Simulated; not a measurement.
The calculation used DFT PBE, scalar-relativistic, plane waves, PAW. All cells share a 420 eV cutoff and Γ-centred k meshes spaced about 0.3 Å⁻¹ or finer (0.25 for metals, 2π included). No spin polarisation. Cell and atoms relax within the symmetry of the start, first on a coarse mesh.

One candidate of a structure search for HPbNO₄ was a cell proposed by chemical analogy (P2/c), with a guessed size:

```
H Pb N O
1.0
     4.55000    0.00000    0.00000
     0.00000    6.35000    0.00000
    -0.68247    0.00000    5.55826
H Pb N O
2 2 2 8
Direct
  0.00000 0.00000 0.50000
  0.00000 0.00000 0.00000
  0.50000 0.25000 0.75000
  0.50000 0.75000 0.25000
  0.00000 0.71000 0.75000
  0.00000 0.29000 0.25000
  0.10000 0.16400 0.44000
  0.90000 0.83600 0.56000
  0.90000 0.16400 0.06000
  0.10000 0.83600 0.94000
  0.23000 0.58400 0.69000
  0.77000 0.41600 0.31000
  0.77000 0.58400 0.81000
  0.23000 0.41600 0.19000
```

**Question.** What does it relax into?

**Answer.** It goes from P2/c at 11.5 Å³/atom to P2/c at 14.0 Å³/atom. Conventional cell: a = 4.606 Å, b = 6.843 Å, c = 6.206 Å, β = 92.9°. Around H lie 2 O at 1.22 Å, 2 N at 2.35 Å, 2 O at 2.52 Å, 2 O at 2.72 Å and 4 Pb at 2.94–3.06 Å; Pb is surrounded by 2 O at 2.35 Å, 2 O at 2.53 Å, 4 H at 2.94–3.06 Å and 2 O at 3.10 Å; N is surrounded by 2 O at 1.21 Å; O on its first site has 1 H at 1.22 Å, 1 N at 1.88 Å, 1 Pb at 2.35 Å, 3 O at 2.44–2.52 Å and 1 Pb at 2.53 Å; 1 more site not described.

```xyz
14
Lattice="4.6062 0.0000 0.0000 0.0000 6.8432 0.0000 -0.3178 0.0000 6.1983" Properties=species:S:1:pos:R:3 pbc="T T T"
H    -0.1589    0.0000    3.0991
H     0.0000    0.0000    0.0000
Pb    2.0648    1.1400    4.6487
Pb    2.2237    5.7032    1.5496
N    -0.2383    5.0774    4.6487
N    -0.0794    1.7658    1.5496
O     0.8276    0.4635    2.5490
O     3.4608    6.3797    3.6493
O     3.6197    0.4635    0.5502
O     0.6687    6.3797    5.6481
O     0.5634    4.5662    3.9053
O     3.7250    2.2770    2.2930
O     3.5661    4.5662    5.3922
O     0.7223    2.2770    0.8061
```

**Question.** How far does this end lie above the lowest HPbNO₄ cell of the search, and what is that cell?

**Answer.** It lies 293 meV/atom above the lowest cell, which is no proven ground state. Space group P2_1 (No. 4), monoclinic, a = 6.427 Å, b = 4.120 Å, c = 8.343 Å, β = 112.2°. H has 1 O at 0.99 Å; Pb has 3 O at 2.40–2.50 Å, 2 O at 2.69–2.79 Å, 2 H at 2.84–2.94 Å and 1 O at 2.95 Å; N has 3 O at 1.25–1.29 Å; O on its first site is surrounded by 1 H at 0.99 Å and 3 Pb at 2.40–2.50 Å; 3 more sites not described. Counting O atoms around H, N and Pb (those within 1.25 times the shortest such distance or 1.15 times the sum of covalent radii), the guess's end has H 2, Pb 4, N 2 and the lowest cell has H 1, Pb 6, N 3. The lowest cell has 14.6 Å³/atom and a gap of 3.30 eV on its mesh, against a gap of 0.99 eV for the guess's end.

Weakly bound directions are ill-defined at this level, which has no dispersion term (P2/c, P2_1), and this can change margins and order among such cells. These runs have no spin–orbit coupling, which can matter for Pb. Kohn–Sham gaps at this level usually fall short of measured ones. The missing spin–orbit coupling can work the other way here. With hydrogen, zero-point motion can shift such differences by 10 meV/atom or more. The guess's end is held by its symmetry and can be a saddle point. Some types were kept out of the candidates beforehand, so the set may lack a known form.

Time and hardware: 3 of the runs behind this (inputs of 14 atoms; 1 unconverged or failed) lasted 2.2 to 35 min of wall time each, on one thread of Intel Xeon Platinum 8375C (Ice Lake). Launch command: `dft run input.yaml --threads 1 --pin off --max-ram 2816MiB --backend cpu --events-out ev --progress --plain --runs-dir out`. The hosts were shared, and the program was a development build.
